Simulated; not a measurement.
An input:

```yaml
crystal:
  lattice:
    - [0.0, 3.7783424079, 3.7783424079]
    - [3.7783424079, 0.0, 3.7783424079]
    - [3.7783424079, 3.7783424079, 0.0]
  atoms:
    - { symbol: Tl, position: [0.125, 0.125, 0.125] }
    - { symbol: Tl, position: [0.875, 0.875, 0.875] }
hamiltonian:
  xc: revpbe
  pseudopotentials:
    kind: paw
    paw:
      Tl: "pseudopotentials/Tl.paw"
basis:
  ecutwfc: 420
  fft_grid_basis: typed
kpoints:
  mp_grid: { grid: [12, 12, 12], shift: [0, 0, 0] }
magnetization:
  spin_polarized: false
scf:
  occupations: { method: fermi_dirac, width: 0.1 }
output:
  stress: true
  write_density: true
  write_potential: true
  elf: true
  volumetric_format: npy
```

Terminal output

```
Engine: dft, aarch64-unknown-linux-gnu
Pseudopotentials: kind: paw
Pseudopotential: Tl, paw, valence charge 13, recommended cutoff 420 eV (normal) 
Functional definition: revPBE
  parameter kappa = 1.245
  parameter beta = 0.06672455060314922
  exchange = pbe_x(kappa = kappa, mu = beta*pi^2/3)
  correlation = pbe_c(beta = beta)
Crystal: 2 atoms, lattice volume = 107.878 Å³
Basis set: ecut = 420 eV, 2085 PW (Γ)
Bands: 17, of which v1, the nominal top of the filled ones, is band 13 counted from 1 (12 counted from 0)
Symmetry: 48 space group operations
Space group: Fd-3m (ITA 227), of the structure as read, at distance tolerance 4.8e-5 Å
k-points: 72 of 1728
Non-local potential: Tl, projectors of the file, l = 0: 2, l = 1: 2, l = 2: 2, l = 3: 1
PAW form: soft (Blöchl's): semilocal exchange-correlation on the pseudo side does not see the compensation charge
PAW frozen core: Tl, regenerated for the run's functional, and the local potential with it (the file was generated under x = pbe(κ = 0.804, μ = 0.2195149727645171), c = pbe(β = 0.06672455060314922))
PAW one-centre angular grid: Tl, 590 points (default); XC on 64 Gauss nodes
Initial density: superposition of atomic densities (neutral atoms: chi_scale 0, normalization atom), corrected by the library's trained network
Initial wavefunctions: pseudopotential atomic-orbital guess
Functional: x = revpbe(κ = 1.245, μ = 0.2195149727645171), c = pbe(β = 0.06672455060314922)
SCF iter   1: F=—  HF=-22908.932814 eV  |F-HF|=—  |Δ(HF+E_count)|=         —  Δρ=9.00e-4  dr2=9.36e-4  ethr=1.77e-3  ⟨swp⟩=5.6  Hψ=5858  notcnv=0
SCF iter   2: F=—  HF=-22908.933312 eV  |F-HF|=—  |Δ(HF+E_count)|=   4.98e-4  Δρ=4.72e-4  dr2=3.49e-4  ethr=3.60e-6  ⟨swp⟩=2.1  Hψ=2977  notcnv=0
SCF iter   3: F=—  HF=-22908.933498 eV  |F-HF|=—  |Δ(HF+E_count)|=   1.86e-4  Δρ=2.66e-4  dr2=9.52e-5  ethr=1.34e-6  ⟨swp⟩=2.0  Hψ=2174  notcnv=0
SCF iter   4: F=—  HF=-22908.933549 eV  |F-HF|=—  |Δ(HF+E_count)|=   5.17e-5  Δρ=8.17e-5  dr2=1.31e-5  ethr=3.66e-7  ⟨swp⟩=2.0  Hψ=2172  notcnv=0
SCF iter   5: F=—  HF=-22908.933558 eV  |F-HF|=—  |Δ(HF+E_count)|=   8.16e-6  Δρ=1.71e-5  dr2=5.28e-7  ethr=5.03e-8  ⟨swp⟩=2.0  Hψ=1457  notcnv=0
SCF iter   6: F=-22908.933558 eV  HF=-22908.933558 eV  |F-HF|=3.32e-8  |Δ(HF+E_count)|=   7.03e-7  Δρ=2.83e-6  dr2=8.96e-9  ethr=3.85e-10  ⟨swp⟩=10.1  Hψ=8830  notcnv=0
SCF 1 converged in 6 iterations: F = -22908.933558 eV  dr2 = 8.96e-9
SCF converged after 6 iterations
Free energy (F): -22908.933558 eV
Harris-Foulkes:  -22908.933558 eV  (|F-HF|=3.32e-8)
Internal energy: -22908.860176 eV  (E = F + TS)
E sigma→0 (E₀):  -22908.896867 eV
Entropy (-TS):   -0.073382 eV (-36.691 meV/atom)
Fermi energy:    3.931595 eV
--- Per-component energies (eV) ---
  E_band       = -154.360588
  E_kinetic    = 664.241275
  E_local      = -2699.711213  (includes V_loc(G=0)·N_el)
  E_nonlocal   = 633.710674
  E_hartree    = 1036.147756
  E_xc         = -460.000039
  E_vxc        = -280.674800  (∫ρ·V_xc dr)
  E_paw        = -20348.634489  (= ΣΔE_a)
  E_vpaw       = -544.223888  (= ΣTr[D̂ρ^β])
  E_aug_tail   = 0.000067  (compensation charges beyond the density's cutoff)
  E_ewald      = -1734.753969
  E_core_change = 0.139761  (= ΣΔE_core)
  E_smearing   = -0.073382  (= −TS)
  E_closure    = -0.000000  (closes the sum)
  Σ components = -22908.933558   (vs F -22908.933558, Δ=0.00e0)
--- Stress (GPa, compression-positive) ---
       -0.911591      -0.000000       0.000000
        0.000000      -0.911591       0.000000
       -0.000000      -0.000000      -0.911591
  P = ⅓ Tr σ = -0.9116 GPa (-9.116 kbar)
--- Band table (eV; the first three rows and the last of 72) ---
  k-point 0: bands = ["-7.8921", "-7.8921", "-7.8921", "-7.8422", "-7.8422", "-7.5172", "-7.5172", "-7.5172", "-7.4938", "-7.4938", "-4.0659", "1.3089", "5.6320", "5.6320", "5.6320", "7.2513", "7.2513"]
  k-point 1: bands = ["-7.8988", "-7.8988", "-7.8911", "-7.8331", "-7.8331", "-7.5274", "-7.5274", "-7.5207", "-7.4849", "-7.4849", "-4.0185", "1.1662", "5.4770", "5.5265", "5.5265", "7.2514", "7.3821"]
  k-point 2: bands = ["-7.9103", "-7.9103", "-7.8885", "-7.8154", "-7.8154", "-7.5433", "-7.5433", "-7.5303", "-7.4722", "-7.4722", "-3.8797", "0.7844", "5.1091", "5.2976", "5.2976", "7.5647", "7.6650"]
  k-point 71: bands = ["-7.9627", "-7.9627", "-7.7661", "-7.7661", "-7.6787", "-7.6787", "-7.6343", "-7.6343", "-7.4090", "-7.4090", "-1.9798", "-1.9798", "3.3021", "3.3021", "7.3252", "7.3252", "8.7075"]
```

Run time: the revPBE equation of state behind this (2 atoms in its input) needed 5.5 s of wall time on 2 threads (processor not recorded). The program was a development build.
